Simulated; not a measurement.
# LiCl/MgS: short-period superlattices

How do the layer thicknesses change the gap of LiCl/MgS? The crystals are LiCl rock salt(001) and MgS rock salt(001), on a common net of side 3.642 Å (+0.0 % and -1.5 % against typed lattice constants near PBE's). Layer spacings come from each crystal relaxed along the normal on that net, and the joins take the mean spacing. The stacks are then relaxed. The first steps treat the bulk crystals alone. r2SCAN has lattice constants of its own, so the true strain differs.

Calculated with an electronic-structure code; r2SCAN DFT, plane waves, PAW files, in the first sound run; inputs show where later runs differ.

Report form: the programs' logs are mostly left out.

### Step 1. Set-up

It takes space group Fm-3m (No. 225, cubic). Conventional cell: a = 5.150 Å, b = 5.150 Å, c = 5.150 Å, α = 90.00°, β = 90.00°, γ = 90.00°. Nearest to Cl lie 6 Li at 2.57 to 2.58 Å. Nearest to Li lie 6 Cl at 2.57 to 2.58 Å. Farther neighbours and most contacts between anions are not listed.

### Step 2. Relaxing along the normal, strain 0.0001, crystal LiCl rock salt(001)

The crystal is held to the common net and relaxed along the normal.

The input, input.yaml:

```yaml
crystal:
  lattice:
    - [3.642, 0.0, 0.0]
    - [0.0, 3.642, 0.0]
    - [0.0, 0.0, 5.1496039441]
  atoms:
    - { symbol: Cl, position: [0.0, 0.0, 0.0] }
    - { symbol: Li, position: [0.5, 0.5, 0.0] }
    - { symbol: Cl, position: [0.5, 0.5, 0.5] }
    - { symbol: Li, position: [0.0, 0.0, 0.5] }
kpoints:
  mp_grid: { grid: [6, 6, 6] }
scf:
  occupations: { method: fixed }
  max_iter: 120
hamiltonian:
  xc: r2scan
output: {}
relax:
  f_tol: 0.01
  max_steps: 40
  cell: { fix: [a, b, angles] }
```

Started as:

```bash
dft run input.yaml --threads 4 --pin off --max-ram 8192MiB --backend cpu --events-out ev --progress --plain --runs-dir out
```

It took 8.9 s on 4 threads of Arm Neoverse N1, shared host; peak memory 0.49 GiB.

Relaxation path:

```tsv
step	energy less that of the first step (eV)	largest force component (eV/Å)	pressure (GPa)	volume (Å³)
1	0.0000	0.0000	-0.73	68.31
2	-0.0014	0.0000	-0.55	67.92
3	-0.0020	0.0000	-0.29	67.42
4*	-0.0020	0.0000	-0.29	67.42
```

Relaxation steps marked * repeat the geometry before them on a plane-wave basis chosen anew for their cell, so energy and pressure can jump there.

Forces are held to the 32 operations that the run works with; a distortion that breaks them can't arise in this run.

```tsv
cell as run	before	after	change
a (Å)	3.642	3.642	+0.0 %
b (Å)	3.642	3.642	+0.0 %
c (Å)	5.150	5.083	-1.3 %
volume (Å³/atom)	17.08	16.85	-1.3 %
```

The relaxed structure:

```xyz
4
Lattice="3.6420 0.0000 0.0000 0.0000 3.6420 0.0000 0.0000 0.0000 5.0828" Properties=species:S:1:pos:R:3 pbc="T T T"
Cl    0.0000    0.0000    0.0000
Li    1.8210    1.8210    0.0000
Cl    1.8210    1.8210    2.5414
Li    0.0000    0.0000    2.5414
```

Numbers from this step:

```yaml
free_energy: -2585.5847 eV
fermi_energy: 1.347 eV
pressure: -0.2946 GPa
```

### Step 3. The bulk crystal and its band edges, strain 0.0001, crystal LiCl rock salt(001)

The band edges of this cell are searched, off the mesh as well.

The input, input.yaml:

```yaml
crystal:
  lattice:
    - [3.642, 0.0, 0.0]
    - [0.0, 3.642, 0.0]
    - [0.0, 0.0, 5.0827636534]
  atoms:
    - { symbol: Cl, position: [0.0, 0.0, 0.0] }
    - { symbol: Li, position: [0.5, 0.5, 0.0] }
    - { symbol: Cl, position: [0.5, 0.5, 0.5] }
    - { symbol: Li, position: [0.0, 0.0, 0.5] }
kpoints:
  mp_grid: { grid: [8, 8, 6] }
  band_path: { path: [VBM, CBM], npoints: 24 }
scf:
  occupations: { method: fixed }
  max_iter: 120
hamiltonian:
  xc: r2scan
output:
  eigenvalues: true
checkpoint:
  write: LiCl.run
  compress: false
  write_wavefunctions: false
```

Run time: 8.4 s. Hardware: 4 threads; peak memory 0.45 GiB.

Numbers from this step:

| Quantity | Value |
| --- | --- |
| free energy | -2585.5848 eV |
| gap on the k-mesh | 7.221 eV |
| gap on path | 7.221 eV, by band count; negative where bands overlap |
| edge places on path | 0, 0.03594 1/A along the path |

The electronic bands at the labelled points (eV, zero at the Fermi level (highest filled level under fixed occupations); v1 is the highest filled band, c1 the lowest empty one):

```tsv
point	v4	v3	v2	v1	c1
VBM	-1.16	-0.04	-0.01	0.00	7.23
halfway	-1.16	-0.04	0.00	0.00	7.22
CBM	-1.16	-0.04	0.00	0.00	7.22
```

The searched edges give 7.22 eV, as on the mesh.

### Step 4. Relaxing along the normal, strain -0.0152, crystal MgS rock salt(001)

System of this step: MgS. It takes space group I4/mmm (No. 139, tetragonal). The conventional cell has a = 3.642 Å, b = 3.642 Å, c = 5.286 Å, α = 90.00°, β = 90.00°, γ = 90.00°. Nearest to S lie 6 Mg at 2.58 to 2.64 Å. Mg has 6 S at 2.58 to 2.64 Å nearest. Farther neighbours and most contacts between anions are not listed.

The input, input.yaml:

```yaml
crystal:
  lattice:
    - [3.642, 0.0, 0.0]
    - [0.0, 3.642, 0.0]
    - [0.0, 0.0, 5.2856039441]
  atoms:
    - { symbol: S, position: [0.0, 0.0, 0.0] }
    - { symbol: Mg, position: [0.5, 0.5, 0.0] }
    - { symbol: S, position: [0.5, 0.5, 0.5] }
    - { symbol: Mg, position: [0.0, 0.0, 0.5] }
kpoints:
  mp_grid: { grid: [6, 6, 4] }
scf:
  occupations: { method: fixed }
  max_iter: 120
hamiltonian:
  xc: r2scan
output: {}
relax:
  f_tol: 0.01
  max_steps: 40
  cell: { fix: [a, b, angles] }
```

Wall time 8.7 s (4 threads); peak memory 0.49 GiB; 32 s of CPU time.

The steps of the relaxation:

```tsv
step	energy less that of the first step (eV)	largest force component (eV/Å)	pressure (GPa)	volume (Å³)
1	0.0000	0.0000	0.49	70.11
2	-0.0026	0.0000	0.94	69.69
3	-0.0031	0.0000	1.25	69.40
4*	-0.0030	0.0000	1.25	69.40
```

Relaxation steps marked * repeat the geometry before them on a plane-wave basis chosen anew for their cell, so energy and pressure can jump there.

The run keeps the 32 symmetry operations that it works with, so distortions that break them were not tested.

```tsv
conventional cell, symmetrised	before	after	change
a (Å)	3.642	3.642	+0.0 %
b (Å)	3.642	3.642	+0.0 %
c (Å)	5.286	5.233	-1.0 %
volume (Å³/atom)	17.53	17.35	-1.0 %
```

The relaxed structure:

```xyz
4
Lattice="3.6420 0.0000 0.0000 0.0000 3.6420 0.0000 0.0000 0.0000 5.2325" Properties=species:S:1:pos:R:3 pbc="T T T"
S     0.0000    0.0000    0.0000
Mg    1.8210    1.8210    0.0000
S     1.8210    1.8210    2.6163
Mg    0.0000    0.0000    2.6163
```

Numbers from this step:

- free energy: -5671.1429 eV
- Fermi energy: 6.375 eV
- pressure: 1.255 GPa

The cell shrank by 1.0 % in volume.

### Step 5. The bulk crystal and its band edges, strain -0.0152, crystal MgS rock salt(001)

The band edges of the next crystal.

The input, input.yaml:

```yaml
crystal:
  lattice:
    - [3.642, 0.0, 0.0]
    - [0.0, 3.642, 0.0]
    - [0.0, 0.0, 5.2325192978]
  atoms:
    - { symbol: S, position: [0.0, 0.0, 0.0] }
    - { symbol: Mg, position: [0.5, 0.5, 0.0] }
    - { symbol: S, position: [0.5, 0.5, 0.5] }
    - { symbol: Mg, position: [0.0, 0.0, 0.5] }
kpoints:
  mp_grid: { grid: [8, 8, 6] }
  band_path: { path: [VBM, CBM], npoints: 24 }
scf:
  occupations: { method: fixed }
  max_iter: 120
hamiltonian:
  xc: r2scan
output:
  eigenvalues: true
checkpoint:
  write: MgS.run
  compress: false
  write_wavefunctions: false
```

Elapsed: 9.8 s, on 4 threads; peak memory 0.47 GiB.

Numbers from this step:

| Item | Value |
| --- | --- |
| free energy | -5671.1443 eV |
| Fermi energy | 6.374 eV |
| gap on the k-mesh | 3.422 eV |
| gap on path | 3.422 eV, by band count; negative where bands overlap |
| edge places on path | 0, 1.220 1/A along the path |

The electronic bands at the labelled points (eV, zero at the Fermi level (highest filled level under fixed occupations); v1 is the highest filled band, c1 the lowest empty one):

```tsv
point	v4	v3	v2	v1	c1	c2	c3	c4
VBM	-1.75	-0.07	-0.07	0.00	3.51	4.72	4.85	8.31
halfway	-2.63	-2.47	-1.13	-1.01	5.76	5.98	6.09	8.58
CBM	-1.90	-1.90	-1.76	-1.76	3.42	3.42	4.80	4.80
```

The searched edges give 3.42 eV, as on the mesh.

### Step 6. Relaxation, stack LiCl 1 / MgS 1, atomic layers of each crystal 1×1

System of this step: LiCl (1) / MgS (1). The cell holds 4 atoms: 1 Cl, 1 Li, 1 S and 1 Mg. Its edges and angles: a = 3.642 Å, b = 3.642 Å, c = 5.158 Å, α = 90.0°, β = 90.0°, γ = 90.0°. Regions: 0: LiCl, 2 atoms (1 Cl and 1 Li); 1: MgS, 2 atoms (1 S and 1 Mg). The structure's axis is c.

The stack is relaxed at a fixed cell, since the spacings at the joins were only estimated. The total length stays as laid.

The input, input.yaml:

```yaml
crystal:
  lattice:
    - [3.642, 0.0, 0.0]
    - [0.0, 3.642, 0.0]
    - [0.0, 0.0, 5.1576414756]
  atoms:
    - { symbol: Cl, position: [0.0, 0.0, 0.0] }
    - { symbol: Li, position: [0.5, 0.5, 0.0] }
    - { symbol: S, position: [0.5, 0.5, 0.5] }
    - { symbol: Mg, position: [0.0, 0.0, 0.5] }
kpoints:
  mp_grid: { grid: [8, 8, 6] }
scf:
  occupations: { method: fixed }
  max_iter: 120
hamiltonian:
  xc: r2scan
output:
  eigenvalues: false
  forces: true
relax:
  f_tol: 0.02
  max_steps: 40
```

Elapsed: 5.8 s, on 4 threads; peak memory 0.53 GiB; 22 s of CPU time.

The forces vanish from the start, and no atom moves.

This step gave:

| Quantity | Value |
| --- | --- |
| free energy | -4128.1426 eV |
| Fermi energy | 4.575 eV |

The largest force component on a free atom ends at 1.8e-30 eV/Å.

### Step 7. Band edges of the superlattice, atomic layers of each crystal 1×1, k-mesh 8×8×6

The band edges of this cell are searched, off the mesh as well. The next step's energy window follows from its gap.

input.yaml, the sections that differ from step 6:

```yaml
kpoints:
  mp_grid: { grid: [8, 8, 6] }
  band_path: { path: [VBM, CBM], npoints: 24 }
output:
  eigenvalues: true
  write_potential: true
  write_density: true
  volumetric_format: npy
  elf: true
# crystal, scf, hamiltonian: as in step 6
# relax: removed
```

It took 9.5 s on 4 threads; peak memory 0.49 GiB.

This step gave:

| Property | Result |
| --- | --- |
| gap on the k-mesh | 3.599 eV |
| gap on path | 3.599 eV, by band count; negative where bands overlap |
| edge places on path | 0, 1.056 1/A along the path |

Electronic bands along the path, in eV, zero at the Fermi level (highest filled level under fixed occupations); v1 is the highest filled band, c1 the lowest empty one:

```tsv
point	v4	v3	v2	v1	c1	c2	c3	c4
VBM	-2.41	-1.83	-0.21	0.00	5.25	6.00	8.04	8.14
halfway	-3.53	-2.25	-1.53	-0.68	5.38	7.03	7.38	8.93
CBM	-3.64	-2.02	-2.02	-0.71	3.60	6.04	6.04	6.94
```

ELF in the ca plane at fractional y = 0.000, with atoms of Cl and Mg within 0.2 Å of it. It is the smooth field of the valence electrons, not physical close to the nuclei.

Ten even steps from '_' (0.02) to '@' (0.86), each cell a mean:
```
**@@@@##....==----__==@@@@##
@@@@%%++____..::____::##@@@@
%%%%++..______________--**%%
::::____________________..::
____________________________
**++::________________..--++
@@@@##--____________..++%%@@
@@@@@@**..__--==::__--%%@@@@
--%%@@##..::--::==__==@@@@**
```
Columns run along c (5.2 Å), rows up along a (3.6 Å). Atoms in or near the plane, at fractional coordinates: Cl at (0.00, 0.00), Mg at (0.50, 0.00).

Valence density in the ca plane at fractional y = 0.000, with atoms of Cl and Mg within 0.2 Å of it. It is the smooth field of the valence electrons, not physical close to the nuclei.

Values in e/Å³, 9 rows by 14 columns, each cell a mean:
```
 1  2  1  0  0  1  9 14  4  0  0  1  1  1
 1  1  0  0  0  0  1  1  0  0  0  0  1  1
 0  0  0  0  0  0  0  0  0  0  0  0  0  0
 0  0  0  0  0  0  0  0  0  0  0  0  0  0
 0  0  0  0  0  0  0  0  0  0  0  0  0  0
 0  0  0  0  0  0  0  0  0  0  0  0  0  0
 1  1  0  0  0  0  0  0  0  0  0  0  0  1
 2  1  1  0  0  0  3  5  1  0  0  0  1  2
 0  2  1  0  0  2 15 24  6  0  0  1  1  1
```
Columns run along c (5.2 Å), rows up along a (3.6 Å). Atoms in or near the plane, at fractional coordinates: Cl at (0.00, 0.00), Mg at (0.50, 0.00).

Electrostatic potential energy in the ca plane at fractional y = 0.000, with atoms of Cl and Mg within 0.2 Å of it. With pseudopotentials it is smooth inside the atoms' cores, unlike the true potential.

Values in eV, 9 rows by 14 columns, each cell a mean:
```
-47 -34  -7   4   1 -15 -47 -52 -34  -5   3   2 -19 -43
-20  -8   4   7   4  -1 -12 -16  -6   2   6   6  -1 -15
  5   7   8   9   7   5   3   3   4   6   8   9   8   6
  9   9   9   9   9   9   8   8   8   9   9   9   9   9
  9   9   9   9   9   9   9   9   9   9   9   9   9   9
  8   8   9   9   8   7   6   6   7   8   9   9   9   8
 -3   2   7   8   6   3  -1  -3   1   4   7   8   5  -1
-36 -22  -1   5   3  -7 -29 -37 -18  -1   5   4  -9 -31
-51 -39 -10   3   0 -20 -53 -54 -42  -8   3   1 -24 -47
```
Columns run along c (5.2 Å; values clipped at the 3rd and 97th percentile), rows up along a (3.6 Å). Atoms in or near the plane, at fractional coordinates: Cl at (0.00, 0.00), Mg at (0.50, 0.00).

The searched edges give 3.60 eV, as on the mesh.

### Step 8. Minibands and complex bands along the stacking, atomic layers of each crystal 1×1, k-mesh 8×8×6

This step: r2SCAN DFT, plane waves, PAW files; complex bands by layer matching along the plane's normal.

The whole cell is now the period, so open channels are minibands and Im kz is the decay through the stack.

input.yaml, the sections that differ from step 7:

```yaml
kpoints:
  mp_grid: { grid: [8, 8, 6] }
output:
  eigenvalues: true
  transmission:
    leads: [[0, 0]]
    kpoints: [[0.0, 0.0], [-0.5, -0.5]]
    e_range: [-1.5, 5.1]
    de: 0.09
# crystal, scf, hamiltonian: as in step 7
```

Wall time 14 s (4 threads); peak memory 0.64 GiB; 52 s of CPU time.

Numbers from this step:

```yaml
decay_constant_at_the_filling_level_zone_centre: 0.3585 Å⁻¹
decay_constant_at_the_filling_level_slowest_listed_point: 0.3585 Å⁻¹
```

Lower lead, k parallel (0, 0); values up to 1.5 1/Å, a degenerate pair printed once or twice; energies at which all values exceed this have no row. Table of Im kz of the slowest decaying states by energy, zero at the highest filled level on the SCF mesh:

```tsv
energy (eV)	decay 1 (Å⁻¹)	decay 2 (Å⁻¹)	decay 3 (Å⁻¹)	decay 4 (Å⁻¹)
-1.5000	0.507	1.30	1.42	1.42
-1.2300	0.480	1.30	1.38	1.40
-0.9600	0.432	1.31	1.35	1.37
-0.7800	0.382	1.31	1.32	1.36
-0.5100	0.241	1.28	1.32	1.33
-0.2400	0.150	1.24	1.30	1.32
0.0300	0.225	0.262	1.20	1.28
0.2100	0.258	0.368	1.18	1.26
0.4800	0.294	0.461	1.13	1.23
0.7500	0.319	0.521	1.09	1.20
1.0200	0.337	0.564	1.05	1.17
1.2900	0.349	0.597	1.01	1.14
1.4700	0.354	0.615	0.988	1.12
1.7400	0.358	0.637	0.948	1.08
2.0100	0.358	0.655	0.909	1.05
2.2800	0.354	0.669	0.869	1.01
2.4600	0.348	0.676	0.842	0.991
2.7300	0.337	0.685	0.802	0.953
3.0000	0.322	0.691	0.761	0.914
3.2700	0.301	0.696	0.719	0.873
3.5400	0.273	0.676	0.698	0.830
3.7200	0.250	0.647	0.698	0.800
3.9900	0.204	0.602	0.698	0.752
4.2600	0.131	0.555	0.696	0.700
4.5300	0.505	0.644	0.692	1.36
4.7100	0.471	0.603	0.689	1.36
4.9800	0.417	0.535	0.682	1.35
```

Lower lead, k parallel (-0.5, -0.5); values up to 1.5 1/Å, a degenerate pair printed once or twice; energies at which all values exceed this have no row. The Im kz of the slowest decaying states by energy, zero at the highest filled level on the SCF mesh:

```tsv
energy (eV)	decay 1 (Å⁻¹)	decay 2 (Å⁻¹)	decay 3 (Å⁻¹)	decay 4 (Å⁻¹)
-1.500	0.300	0.517	1.08	1.48
-0.960	0.391	0.522	1.14	-
-0.510	0.436	0.517	0.908	1.29
0.030	0.469	0.504	0.932	1.46
0.480	0.486	0.487	0.915	-
1.020	0.459	0.495	0.886	-
1.470	0.428	0.495	0.858	-
2.010	0.382	0.489	0.821	-
2.460	0.331	0.478	0.787	-
3.000	0.247	0.457	0.743	-
3.540	0.0795	0.429	0.695	-
3.990	0.399	0.650	-	-
4.530	0.353	0.591	-	-
4.980	0.303	0.536	-	-
```

At the listed wavevectors the last open channel is at -0.15 eV and the next at +3.63 eV on the grid. At +1.83 eV, the grid energy nearest the filling level (the middle of the gap on the SCF mesh), the slowest state at the listed wavevectors decays with κ = 0.358 Å⁻¹, its amplitude falling by e over 2.8 Å.

### Step 9. Relaxing the interfaces, stack LiCl 1 / MgS 4, atomic layers of each crystal 1×4

This step: r2SCAN DFT, plane waves, PAW files.

System of this step: LiCl (1) / MgS (4). The cell holds 10 atoms: 1 Cl, 1 Li, 4 S and 4 Mg. Its edges and angles: a = 3.642 Å, b = 3.642 Å, c = 13.259 Å, α = 82.1°, β = 82.1°, γ = 90.0°. Regions: 0: LiCl, 2 atoms (1 Cl and 1 Li); 1: MgS, 8 atoms (4 S and 4 Mg). The structure's axis is c.

The input, input.yaml:

```yaml
crystal:
  lattice:
    - [3.642, 0.0, 0.0]
    - [0.0, 3.642, 0.0]
    - [1.821, 1.821, 13.0064204223]
  atoms:
    - { symbol: Cl, position: [0.0, 0.0, 0.0] }
    - { symbol: Li, position: [0.5, 0.5, 0.0] }
    - { symbol: S, position: [0.4008635484, 0.4008635484, 0.1982729032] }
    - { symbol: Mg, position: [-0.0991364516, -0.0991364516, 0.1982729032] }
    - { symbol: S, position: [-0.1997121505, -0.1997121505, 0.3994243011] }
    - { symbol: Mg, position: [0.3002878495, 0.3002878495, 0.3994243011] }
    - { symbol: S, position: [0.1997121505, 0.1997121505, 0.6005756989] }
    - { symbol: Mg, position: [-0.3002878495, -0.3002878495, 0.6005756989] }
    - { symbol: S, position: [-0.4008635484, -0.4008635484, 0.8017270968] }
    - { symbol: Mg, position: [0.0991364516, 0.0991364516, 0.8017270968] }
kpoints:
  mp_grid: { grid: [8, 8, 2] }
scf:
  occupations: { method: fixed }
  max_iter: 120
hamiltonian:
  xc: r2scan
output:
  eigenvalues: false
  forces: true
relax:
  f_tol: 0.02
  max_steps: 40
```

Wall time 49 s (4 threads); peak memory 0.99 GiB; 3.2 min of CPU time.

The steps of the relaxation:

```tsv
step	energy less that of the first step (eV)	largest force component (eV/Å)
1	0.0000	0.4126
2	-0.0267	0.1207
3	-0.0328	0.0346
4	-0.0332	0.0036
```

The atoms that moved most (Å):

```tsv
atom	dx	dy	dz	length
Mg4	0.000	0.000	0.075	0.075
Mg10	0.000	0.000	-0.075	0.075
Mg8	0.000	0.000	0.022	0.022
Mg6	0.000	0.000	-0.022	0.022
S5	0.000	0.000	0.020	0.020
S7	0.000	0.000	-0.020	0.020
S9	0.000	0.000	0.008	0.008
S3	0.000	0.000	-0.008	0.008
```

This step gave:

```yaml
free_energy: -12634.9119 eV
fermi_energy: 5.613 eV
```

The largest force component on a free atom ends at 0.0036 eV/Å.

### Step 10. Band edges of the superlattice, atomic layers of each crystal 1×4, k-mesh 8×8×2

Another period, with its own band edges.

The input, input.yaml:

```yaml
crystal:
  lattice:
    - [3.642, 0.0, 0.0]
    - [0.0, 3.642, 0.0]
    - [1.821, 1.821, 13.0064204223]
  atoms:
    - { symbol: Cl, position: [0.0, 0.0, 0.0] }
    - { symbol: Li, position: [0.5, 0.5, 0.0] }
    - { symbol: S, position: [0.4011896864, 0.4011896864, 0.1976244549] }
    - { symbol: Mg, position: [-0.1020361136, -0.1020361136, 0.2040756782] }
    - { symbol: S, position: [-0.2004631337, -0.2004631337, 0.4009284685] }
    - { symbol: Mg, position: [0.3011320935, 0.3011320935, 0.3977378925] }
    - { symbol: S, position: [0.2004631337, 0.2004631337, 0.5990715315] }
    - { symbol: Mg, position: [-0.3011320935, -0.3011320935, 0.6022621075] }
    - { symbol: S, position: [-0.4011896864, -0.4011896864, 0.8023755451] }
    - { symbol: Mg, position: [0.1020361136, 0.1020361136, 0.7959243218] }
kpoints:
  mp_grid: { grid: [8, 8, 2] }
  band_path: { path: [VBM, CBM], npoints: 24 }
scf:
  occupations: { method: fixed }
  max_iter: 120
hamiltonian:
  xc: r2scan
output:
  eigenvalues: true
  write_potential: true
  write_density: true
  volumetric_format: npy
```

The job ended after 81 s (4 threads; peak memory 0.96 GiB; 5.3 min of CPU time).

This step gave:

- gap on the k-mesh: 3.694 eV
- gap on path: 3.694 eV, by band count; negative where bands overlap
- edge places on path: 0, 1.244 1/A along the path

Electronic bands along the path, in eV, zero at the Fermi level (highest filled level under fixed occupations); v1 is the highest filled band, c1 the lowest empty one:

```tsv
point	v4	v3	v2	v1	c1	c2	c3	c4
VBM	-0.50	-0.10	0.00	0.00	4.13	4.54	5.24	5.27
halfway	-1.14	-0.99	-0.63	-0.51	6.01	6.19	6.47	6.64
CBM	-1.97	-1.86	-1.39	-1.39	3.69	4.21	4.89	5.26
```

The searched edges give 3.69 eV, as on the mesh.

For the gap on path, step 7 gave 3.60 eV; this run, with 10 atoms and atomic layers of each crystal 1×4, gives 3.69 eV.

(Part 1 of 2 ends here.)

[Logs are printed without paths, hosts, clocks, repeated set-up lines and the standing remarks that a program may print on its own settings, such as how far it seeks lower states.]

[Hosts, paths, dates, database ids (printed as entryN), source tags and the programs' standing remarks are cut or masked in the printed files.]
